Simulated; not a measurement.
Calculated with an electronic-structure code: Eu2NO4, relaxation

Run with:

```bash
dft run input.yaml --threads 2 --pin off --max-ram 4096MiB --backend cpu --events-out ev --progress --plain --runs-dir out
```

input.yaml:

```yaml
crystal:
  lattice:
    - [-2.886096, 5.823278, 2.874383]
    - [2.962837, 0.000202, 2.95072]
    - [2.95086, 2.937931, 0.012179]
  atoms:
    - { symbol: Eu, position: [0.974511, 0.024363, 0.04114], spin: 7.0 }
    - { symbol: Eu, position: [0.520555, 0.454535, 0.01477], spin: 7.0 }
    - { symbol: O, position: [0.093909, 0.347498, 0.248286] }
    - { symbol: O, position: [0.621222, 0.876663, 0.286729] }
    - { symbol: O, position: [0.389841, 0.103286, 0.746595] }
    - { symbol: O, position: [0.852031, 0.666561, 0.774224] }
    - { symbol: "N", position: [0.19582, 0.754771, 0.486539] }
kpoints:
  mp_grid: { grid: [3, 5, 5], shift: [0.0, 0.5, 0.0] }
magnetization:
  spin_polarized: true
scf:
  occupations: { method: fermi_dirac }
  lower_state_search: "off"
hamiltonian:
  pseudopotentials: { kind: paw }
  xc: pbe
  hubbard:
    projectors: all-electron-ortho-atomic
    sites: [{ species: Eu, l: f, u: 6.77, j: 0.55 }]
basis:
  ecutwfc: 420
  fft_grid_basis: typed
relax:
  max_steps: 80
output:
  forces: true
  stress: true
  eigenvalues: true
  populations: true
  elf: true
  write_potential: true
  volumetric_format: npy
  dos:
    e_range: [-12, 8]
    de: 0.05
    projected: { site_lists: { Eu: [Eu], "N": ["N"], O: [O] } }
  write_density: true
  bader: false
checkpoint:
  read: saved_state
```

Origin of the cell: a cell with a point defect, so it need not be a known compound.

The smearing width isn't typed, so it takes its default of 0.1 eV.

The saved state is a converged single point of the same cell. Its moments changed on the way.

Steps:

```csv
step,ΔF (meV/atom),max force component (eV/Å),SCF iterations,step was
1,0.0,1.118,23,accepted
2,-66.3,0.980,18,accepted
3,-210.8,2.588,14,accepted
4,-422.7,2.781,15,accepted
5,-537.5,2.581,14,accepted
6,-558.5,1.422,17,accepted
7,-589.3,0.552,16,accepted
8,-599.2,0.878,13,accepted
9,-601.5,1.224,21,accepted
10,-599.3,1.024,13,rejected
11,-617.8,0.206,30,accepted
12,-618.5,0.117,11,accepted
13,-618.6,0.027,12,accepted
14,-618.7,0.015,14,accepted
15,-618.7,0.003,11,accepted
```

Before:

Space group P1 (No. 1); the run's cell has a = 7.106 Å, b = 4.182 Å, c = 4.164 Å, α = 59.72°, β = 73.05°, γ = 90.13°. Shortest distances: Eu–O 2.21 Å, N–O 2.32 Å, Eu–N 2.60 Å, O–O 2.70 Å.

The relaxed structure.

Space group P1 (No. 1); the run's cell has a = 7.106 Å, b = 4.182 Å, c = 4.164 Å, α = 59.72°, β = 73.05°, γ = 90.13°. Shortest distances: N–O 1.39 Å, Eu–O 2.16 Å, O–O 2.22 Å, Eu–N 2.49 Å.

```xyz
7
Lattice="-2.8861 5.8233 2.8744 2.9628 0.0002 2.9507 2.9509 2.9379 0.0122" Properties=species:S:1:pos:R:3 pbc="T T T"
Eu   -2.7388    5.7009    2.7755
Eu    0.2535    2.7574    3.0194
O     1.3069    1.6597    0.9891
O     1.4199    4.5107    4.3789
O     1.5410    4.3617    1.3759
O     1.3014    7.5706    4.5962
N     3.6182    2.3159    2.9061
```

```yaml
Free_energy_lowered_by: 618.7 meV/atom
Final_pressure: -1.39 GPa
Relaxation_steps_listed: 15
Site_moments_at_the_end_small_spheres_which_read_low: Eu1 +5.9, Eu2 +6.0 μB
Total_moment: 12.99 μB
```

Caveats: no spin-orbit coupling, though heavy elements are present; the SCF threshold is looser than advised for a stress; the k mesh is coarse if the cell is a metal; the magnetic state was chosen at the start cell and may not be the lowest after relaxing.

Time: 5.7 min on 2 threads of Intel(R) Xeon(R) 6975P-C (Granite Rapids) (shared host), peak memory 0.73 GiB, from a saved density.
